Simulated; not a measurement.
Method: r2SCAN, collinear spin; PAW, plane waves to 500 eV, 4×4×4 Γ-centred mesh, gaussian occupations (width 0.0593 eV), atoms fixed.

Computed maps in the lattice plane spanned by b (left to right, 6.82 Å, 21 points from zero) and c (bottom to top, 6.82 Å, 21 points from zero), 60° apart, at height 0.000 along a. The fields are smooth PAW ones with compensation charges, not the true ones near nuclei.

Valence density. Digits on a logarithmic scale: 0 up to 0.03 e/Å³, each further digit a factor of 1.6, 9 from 1.3 e/Å³ up:
```
999743236999996323479
999743323699996323347
677643333357875333334
344433333223443223333
233332223222333222322
223332233322233222333
432332346653333333566
863333368997433334799
996322369999843234899
999522259999973223799
999732237999995222599
999843234899996322369
899743333479986333336
466533333335664323323
233322233222333223332
222322233322232223333
333332234432233333444
643333357875333334677
974332369999632334799
997432369999963234799
999632248999984223699
```

Problem. The cell is Ca7NiO8. Which atoms lie within 0.2 Å of this plane, and where (fractions of b and c)?

Solution. Ni at (0.00, 0.00), Ca at (0.00, 0.50), Ca at (0.50, 0.00), Ca at (0.50, 0.50). The whole cell:
```
Ni Ca O
1.0
     0.00000    4.82436    4.82436
     4.82436    0.00000    4.82436
     4.82436    4.82436    0.00000
Ni Ca O
1 7 8
Direct
  0.00000 0.00000 0.00000
  0.00000 0.00000 0.50000
  0.00000 0.50000 0.00000
  0.00000 0.50000 0.50000
  0.50000 0.00000 0.00000
  0.50000 0.00000 0.50000
  0.50000 0.50000 0.00000
  0.50000 0.50000 0.50000
  0.25000 0.25000 0.25000
  0.25000 0.25000 0.75000
  0.25000 0.75000 0.25000
  0.25000 0.75000 0.75000
  0.75000 0.25000 0.25000
  0.75000 0.25000 0.75000
  0.75000 0.75000 0.25000
  0.75000 0.75000 0.75000
```

Magnetic state (reached from a saved solution, and it need not be the lowest): Ni1 up.

Origin: a cell with a point defect, so it need not be a known compound.

The run behind this (16 atoms in its input) took 1.8 min of wall time on 2 threads of Intel Xeon Platinum 8259CL (Skylake/Cascade Lake), with a peak memory of 1.3 GiB. Launch command: `dft run input.yaml --threads 2 --pin off --max-ram 5120MiB --backend cpu --events-out ev --progress --plain --runs-dir out`. The host was shared, so the time is rough. The program was a development build.
